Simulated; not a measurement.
All numbers below come from an electronic-structure code, DFT PBE, scalar-relativistic, plane waves, PAW, and for the lanthanide a 4f-in-core norm-conserving potential. All cells share a 660 eV cutoff and Γ-centred k meshes spaced at most about 0.3 Å⁻¹ (about 0.25 or finer for metals, 2π included). No spin polarisation in the final relaxations.

Temperature and zero-point effects are left out. All come from trial cells, and lower structures may exist.

Question: These unrelaxed guesses for Nd2As3W are each relaxed within their symmetry. Order them by the energy at which they end, lowest first.
A.

Space group P-3m1 (No. 164). a = 4.036 Å, b = 4.036 Å, c = 9.639 Å, α = 90.00°, β = 90.00°, γ = 120.00°
| atom | site | symmetry | x | y | z |
| --- | --- | --- | --- | --- | --- |
| Nd | 2d | 3m. | 0.3333 | 0.6667 | 0.6756 |
| As | 1b | -3m. | 0.0000 | 0.0000 | 0.5000 |
| As | 2d | 3m. | 0.3333 | 0.6667 | 0.1781 |
| W | 1a | -3m. | 0.0000 | 0.0000 | 0.0000 |

B.

Space group P-3m1 (No. 164). a = 4.603 Å, b = 4.603 Å, c = 7.806 Å, α = 90.00°, β = 90.00°, γ = 120.00°
```json
{"atom": "Nd", "site": "2d", "symmetry": "3m.", "x": "0.3333", "y": "0.6667", "z": "0.8006"}
{"atom": "As", "site": "2d", "symmetry": "3m.", "x": "0.3333", "y": "0.6667", "z": "0.1455"}
{"atom": "As", "site": "1a", "symmetry": "-3m.", "x": "0.0000", "y": "0.0000", "z": "0.0000"}
{"atom": "W", "site": "1b", "symmetry": "-3m.", "x": "0.0000", "y": "0.0000", "z": "0.5000"}
```

Answer: A (ends in P-3m1, 0 meV/atom), B (ends in P-3m1, 31 meV/atom).

These runs have no spin–orbit coupling, which can matter for W. Cells relaxed within their symmetry can be saddle points. Some candidate types were left out of the draw beforehand, so a known form may be missing.

The lanthanide is trivalent by construction, without f bands, f moments or other valences.

Of two of the runs behind this (PBE cell relaxation; inputs of 6 atoms), the shorter needed 8.7 min of wall time and the longer 16 min, on one thread of Intel Xeon at 2.5 GHz (Skylake/Cascade Lake). Launch command: `dft run input.yaml --threads 1 --pin off --max-ram 2560MiB --backend cpu --events-out ev --progress --plain --runs-dir out`. The hosts were shared, and the program was a development build.
